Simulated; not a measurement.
**Two states of FeBrO**

```
Fe O Br
1.0
     3.85239   -0.03909   -0.01374
    -0.08287    8.59097    0.01762
    -0.01209    0.00732    3.59164
Fe O Br
2 2 2
Direct
  0.01079 0.08709 0.50380
  0.50423 0.89992 0.99686
  0.99455 0.91818 0.98517
  0.49258 0.08676 0.49344
  0.00398 0.29930 0.00005
  0.49425 0.70211 0.50967
```

The numbers come from plane-wave PAW DFT: PBE, with U_eff = 2.1 eV on Fe d (all-electron-ortho-atomic projectors), 420 eV, 5×2×5 (shifted by 0.5, 0, 0 steps) k points, methfessel-paxton occupations (width 0.0143 eV). Nothing was relaxed.

State A: Fe1 up, Fe2 up, O3 up, O4 up (collinear spin). State B: Fe1 up, Fe2 down (collinear spin).

Task: Which state is lower, and how do they differ?

Result: State B is lower by 3.3 meV an atom at zero smearing.

| state | free energy (meV/atom) | largest moment in a small sphere (μB) | net moment (μB/cell) | gap on mesh (eV) | pressure (GPa) | largest force (eV/Å) |
| --- | --- | --- | --- | --- | --- | --- |
| A | 3.3 | 3.63 | 10.00 | 0.12 | 1.4 | 1.97 |
| B | 0.0 | 3.61 | 0.00 | 0.28 | 1.0 | 2.08 |

Origin: a cell with some sites substituted, so it need not be a known compound. Caveats: an odd or shifted mesh can miss the band edges, so this level's true gap may be smaller; atoms or cell far from equilibrium; gaps of Fe, Co and Ni magnets come out low on these datasets.

Of two timed runs behind this (inputs of 6 atoms), the shorter needed 38 s of wall time and the longer 39 s, on one thread (processor not recorded). The program was a development build.
